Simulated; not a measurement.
**Two states of Mn3Be**

```
CELL_PARAMETERS angstrom
4.22237 0.02494 -0.01687
0.02494 4.26665 0.02145
-0.01687 0.02145 4.40888
ATOMIC_POSITIONS crystal
Mn 0.04672 0.53760 0.49489
Mn 0.54492 0.97478 0.47108
Mn 0.49594 0.57446 0.00822
Be 0.96716 0.00615 0.02796
```

Method: r2SCAN; PAW, plane waves to 500 eV, 4×4×4 (shifted by 0, 0, 0.5 steps) mesh, fermi-dirac occupations (width 0.0204 eV), atoms fixed.

State A: Mn1 along (0.00, 0.00, 1.00), Mn2 along (0.00, 0.00, -1.00), Mn3 along (0.00, 0.00, 1.00) (spinors with spin-orbit coupling). State B: Mn1 along (1.00, 0.01, 0.00), Mn2 along (1.00, 0.01, 0.00), Mn3 along (1.00, 0.01, 0.00) (spinors with spin-orbit coupling).

Question: Which state is lower, and how do they differ?

Answer: State A is lower by 46.1 meV an atom at zero smearing.

| state | free energy (meV/atom) | largest moment in a small sphere (μB) | net moment (μB/cell) | gap on mesh (eV) | pressure (GPa) | largest force (eV/Å) |
| --- | --- | --- | --- | --- | --- | --- |
| A | 0.0 | 3.99 | 4.12 | metal | -13.8 | 0.83 |
| B | 46.3 | 3.96 | 12.50 | metal | -13.1 | 1.32 |

Origin: a cell with a point defect, so it need not be a known compound. Caveats: the k mesh is coarse if the cell is a metal; atoms or cell far from equilibrium.

Time and hardware: of two timed runs behind this (inputs of 4 atoms), the shorter took 69 s of wall time and the longer 72 s, on 2 threads (processor not recorded). The program was a development build.
